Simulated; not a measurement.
This guess for Y3ScO6 is about to be relaxed.

```cif
data_structure
_symmetry_space_group_name_H-M 'R3:H'
_symmetry_Int_Tables_number 146
_cell_length_a 5.7213
_cell_length_b 5.7213
_cell_length_c 15.2481
_cell_angle_alpha 90.000
_cell_angle_beta 90.000
_cell_angle_gamma 120.000
_cell_volume 432.25
loop_
_atom_site_label
_atom_site_type_symbol
_atom_site_symmetry_multiplicity
_atom_site_Wyckoff_symbol
_atom_site_fract_x
_atom_site_fract_y
_atom_site_fract_z
_atom_site_occupancy
Y1 Y 3 a 0.66667 0.33333 0.18917 1
Y2 Y 3 a 0.33333 0.66667 0.31083 1
Y3 Y 3 a 0.00000 0.00000 0.14416 1
Sc1 Sc 3 a 0.33333 0.66667 0.02251 1
O1 O 9 b 0.36755 0.33333 0.08333 1
O2 O 9 b 0.00000 0.29911 0.25000 1
```

Theory: DFT PBE, scalar-relativistic, plane waves, PAW. Cutoff 420 eV, Gaussian smearing, Γ-centred meshes. Cell and atoms relax first on a coarse mesh and then on a converged one. In between, the cell is made exact in the group found at 0.06 Å. The steps can't lower the symmetry of their start. No spin polarisation.

A guess keeps its type if space group and coordination stay and the shape of the cell changes little (axis ratios within about 15 %, angles within 6°); the volume may change.

Task: Does this structure survive the relaxation?

Result: It keeps its type. The symmetry stays R3 (No. 146). The volume per atom shrinks by 3.0 %, from 14.4 to 14.0 Å³. The shortest distance goes from 2.22 Å (Sc–O and Y–O) to 2.11 Å (Sc–O). The ratio c/a of the conventional cell changes by a factor of 0.98. Counting neighbours within 15 % of an atom's shortest distance, the start has O 4, Sc 6, Y 6 and the end O 4, Sc 6, Y 6.

The last run used a 6×6×6 mesh for its 10-atom cell and Gaussian smearing of 0.02 eV. A later test with randomly moved atoms came back to the same energy, though modes that don't fit the test's cell weren't probed.

Wall times with 10 atoms in the input, where recorded: PBE single point, 11 s; PBE cell relaxation (2 runs), 44 to 76 s each. They ran on 4 threads of Intel Xeon at 2.7 GHz. Launch command: `dft run input.yaml --threads 4 --pin off --max-ram 8192MiB --backend cpu --events-out ev --progress --plain --runs-dir out`. The times give a sense of scale, and aren't a controlled comparison. The hosts were shared with other jobs. The program was a development build.
